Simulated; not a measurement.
# H started midway between two neighbours in wurtzite GaN, 97 atoms, charge 0

Method: DFT, PBEsol, PAW, plane waves.

Command:

```sh
dft run in.yaml --threads 8 --pin off --max-ram 118750MiB --runs-dir r --events-out ev --progress --plain --backend cuda --devices 0,
```

The input less its lattice and atoms (starting moments on atoms near the defect: 1 μB in all):

```yaml
crystal:
  symmetry: { detect: false }
kpoints:
  mp_grid: { grid: [1, 1, 1], shift: [0.25, 0.25, 0.25] }
hamiltonian:
  xc: pbesol
magnetization:
  spin_polarized: true
scf:
  occupations: { method: fermi_dirac, width: 0.01 }
relax:
  f_tol: 0.03
  max_steps: 80
  escape_saddle: false
  adjacent_minimum: "off"
output:
  forces: true
  eigenvalues: true
  populations: true
```

Start:

```xyz
97
Lattice="9.5482 0.0000 0.0000 0.0000 11.0254 0.0000 0.0000 0.0000 10.3712" Properties=species:S:1:pos:R:3 pbc="T T T"
Ga    1.6004    0.9284    2.6090
Ga    1.5355    0.9238    7.8007
Ga    9.5277    3.6797    2.5714
Ga    0.0214    3.6567    7.7947
Ga    4.7573    0.9160    2.5736
Ga    4.7582    0.9613    7.8070
Ga    3.1490    3.6831    2.5758
Ga    3.2435    3.6591    7.8041
Ga    1.6083    6.4474    2.5770
Ga    1.5773    6.4387    7.8149
Ga    9.5156    9.1439    2.5915
Ga    9.5469    9.1820    7.7514
Ga    7.9863    0.9219    2.6219
Ga    7.9678    0.9302    7.8348
Ga    6.3629    3.6753    2.5460
Ga    6.3663    3.6548    7.7611
Ga    4.7496    6.4307    2.5899
Ga    4.7704    6.4349    7.7624
Ga    3.1766    9.1889    2.5602
Ga    3.2004    9.1934    7.7868
Ga    7.9799    6.4038    2.5940
Ga    7.9557    6.4534    7.8091
Ga    6.4002    9.1762    2.5322
Ga    6.3273    9.1762    7.7730
Ga    9.5445    1.8516    5.1817
Ga    0.0412    1.8000   10.3578
Ga    3.1880    1.8322    5.2065
Ga    3.1789    1.8115   10.3682
Ga    1.5905    4.6121    5.2037
Ga    1.6002    4.5818    0.0135
Ga    0.0324    7.3560    5.1508
Ga    0.0172    7.3232   10.3207
Ga    6.3703    1.8331    5.1620
Ga    6.3629    1.8440    0.0377
Ga    4.7460    4.3364    5.2499
Ga    4.8005    4.5839   10.3696
Ga    3.1680    7.3312    5.1896
Ga    3.2153    7.3348    0.0089
Ga    1.5830   10.0992    5.1673
Ga    1.5811   10.1467    0.0214
Ga    7.9598    4.6106    5.1632
Ga    7.9561    4.5880    0.0028
Ga    6.3552    7.3483    5.2428
Ga    6.3827    7.3450    0.0169
Ga    4.7656   10.0929    5.1925
Ga    4.7930   10.1354   10.3581
Ga    8.0110   10.0962    5.1817
Ga    7.9247   10.1214    0.0044
N     9.5441    1.8640    1.9665
N     0.0232    1.8177    7.1270
N     3.1855    1.8426    1.9457
N     3.2055    1.8374    7.1366
N     1.5912    4.6259    1.9621
N     1.5995    4.5946    7.1299
N     9.5435    7.3425    1.9180
N     9.5277    7.3579    7.1565
N     6.3751    1.8222    1.9208
N     6.3794    1.8492    7.1065
N     4.8107    4.5695    1.9322
N     4.7843    4.6147    7.1658
N     3.1887    7.3431    1.9239
N     3.1650    7.3917    7.1547
N     1.5791   10.1084    2.0244
N     1.5700   10.1350    7.1522
N     7.9559    4.5892    1.9739
N     7.9568    4.5839    7.1266
N     6.3510    7.3261    1.9553
N     6.3591    7.3556    7.1162
N     4.7465   10.1088    1.9720
N     4.7437   10.0806    7.0800
N     7.9989   10.1263    1.9663
N     7.9771   10.0886    7.1278
N     1.5869    0.9309    4.5294
N     1.6106    0.9190    9.7284
N     9.5313    3.6941    4.5440
N     9.5038    3.6375    9.7477
N     4.7819    0.9298    4.5368
N     4.7530    0.9298    9.7323
N     3.1650    3.6511    4.5439
N     3.1760    3.6416    9.7496
N     1.6194    6.4101    4.5166
N     1.5825    6.4476    9.7342
N     0.0114    9.1651    4.5440
N     0.0191    9.1670    9.7387
N     7.9238    0.9290    4.5203
N     7.9532    0.8935    9.7018
N     6.3824    3.6367    4.5818
N     6.3539    3.6759    9.7279
N     4.7380    6.6907    4.4706
N     4.7743    6.4549    9.6962
N     3.1785    9.1865    4.5986
N     3.1964    9.2126    9.7132
N     7.9792    6.4192    4.5284
N     7.9038    6.4374    9.7340
N     6.3873    9.2159    4.5431
N     6.3631    9.1983    9.7528
H     4.7691    5.5031    4.8785
```

Steps:

```
 step  energy less the first (eV)  largest force component (eV/Å)
start                       0.000                          10.039
    1                      -2.456                           4.724
    2                      -3.347                           2.183
    3                      -3.541                           1.347
    4                      -3.625                           0.607
    5                      -3.635                           0.059
    6                      -3.636                           0.049
    7                      -3.637                           0.018
```

End:

```xyz
97
Lattice="9.5482 0.0000 0.0000 0.0000 11.0254 0.0000 0.0000 0.0000 10.3712" Properties=species:S:1:pos:R:3 pbc="T T T"
Ga    1.5836    0.9207    2.5926
Ga    1.5809    0.8983    7.7918
Ga    0.0004    3.6799    2.6106
Ga    9.5475    3.6670    7.7898
Ga    4.7742    0.9131    2.6014
Ga    4.7733    0.9014    7.7887
Ga    3.1883    3.6729    2.6004
Ga    3.1515    3.6323    7.8338
Ga    1.5957    6.4342    2.5835
Ga    1.5895    6.4149    7.7730
Ga    9.5479    9.1848    2.5845
Ga    9.5477    9.1661    7.7793
Ga    7.9642    0.9213    2.5930
Ga    7.9660    0.8990    7.7915
Ga    6.3599    3.6738    2.6001
Ga    6.3954    3.6325    7.8346
Ga    4.7742    6.5067    2.4701
Ga    4.7737    6.4016    7.7488
Ga    3.1727    9.2011    2.5820
Ga    3.1828    9.1839    7.7710
Ga    7.9533    6.4343    2.5832
Ga    7.9579    6.4148    7.7735
Ga    6.3757    9.2013    2.5825
Ga    6.3642    9.1842    7.7711
Ga    0.0012    1.8592    5.1967
Ga    0.0009    1.8363    0.0086
Ga    3.1461    1.7569    5.1979
Ga    3.1824    1.8188    0.0187
Ga    1.6064    4.5891    5.1999
Ga    1.5870    4.5894    0.0182
Ga    0.0007    7.3303    5.1761
Ga    0.0008    7.3409   10.3684
Ga    6.4011    1.7625    5.1979
Ga    6.3671    1.8189    0.0188
Ga    4.7702    4.2245    5.3366
Ga    4.7748    4.5885    0.0028
Ga    3.1225    7.4425    5.1833
Ga    3.1712    7.3530   10.3308
Ga    1.5573   10.1142    5.1877
Ga    1.5877   10.0995   10.3676
Ga    7.9444    4.5883    5.2000
Ga    7.9629    4.5898    0.0184
Ga    6.4304    7.4448    5.1834
Ga    6.3784    7.3533   10.3312
Ga    4.7754   10.1033    5.1775
Ga    4.7747   10.0986   10.3693
Ga    7.9925   10.1182    5.1881
Ga    7.9617   10.0997   10.3676
N     0.0003    1.8485    1.9573
N     0.0000    1.8307    7.1493
N     3.1862    1.8329    1.9650
N     3.1748    1.8086    7.1503
N     1.5950    4.5932    1.9697
N     1.5967    4.5757    7.1500
N     0.0008    7.3456    1.9494
N     9.5480    7.3309    7.1275
N     6.3631    1.8334    1.9652
N     6.3724    1.8093    7.1505
N     4.7748    4.6232    1.9737
N     4.7738    4.5110    7.2340
N     3.1523    7.3766    1.9000
N     3.1825    7.3383    7.1255
N     1.5834   10.1139    1.9438
N     1.5828   10.0920    7.1390
N     7.9550    4.5934    1.9698
N     7.9509    4.5757    7.1499
N     6.3969    7.3764    1.9005
N     6.3659    7.3387    7.1259
N     4.7746   10.1049    1.9502
N     4.7739   10.0947    7.1292
N     7.9654   10.1142    1.9440
N     7.9650   10.0923    7.1395
N     1.5525    0.9052    4.5418
N     1.5876    0.9126    9.7395
N     0.0008    3.6947    4.5612
N     0.0001    3.6718    9.7414
N     4.7743    0.9125    4.5551
N     4.7740    0.9114    9.7379
N     3.1412    3.5849    4.5532
N     3.1737    3.6596    9.7717
N     1.6062    6.4254    4.5402
N     1.5851    6.4177    9.7197
N     9.5477    9.1614    4.5370
N     0.0000    9.1750    9.7282
N     7.9948    0.9106    4.5424
N     7.9606    0.9129    9.7393
N     6.4037    3.5924    4.5532
N     6.3754    3.6597    9.7734
N     4.7764    6.8704    4.3735
N     4.7743    6.4244    9.7113
N     3.1487    9.2549    4.5339
N     3.1812    9.1921    9.7161
N     7.9444    6.4241    4.5397
N     7.9631    6.4181    9.7202
N     6.4020    9.2575    4.5345
N     6.3669    9.1924    9.7160
H     4.7774    5.8718    4.7028
```

The run converged.

Time: 22 s of wall time on one NVIDIA GB300 with 8 processor threads, on a host shared with other runs; peak host memory 2.4 GiB.

(1) How much energy did the relaxation gain, and which atom moved most?

The moment started at 1 μB and ended at 1.0 μB; no other spin state is shown. The one k point has no symmetry partners, which can distort the end along one axis.

## Answers

(1) 3.64 eV in 7 steps, from a start with small random displacements (neighbours that lie too close to an added atom are first pushed off); atom 97 (H) moved 0.41 Å, the median atom 0.04 Å (drift of the whole cell removed).
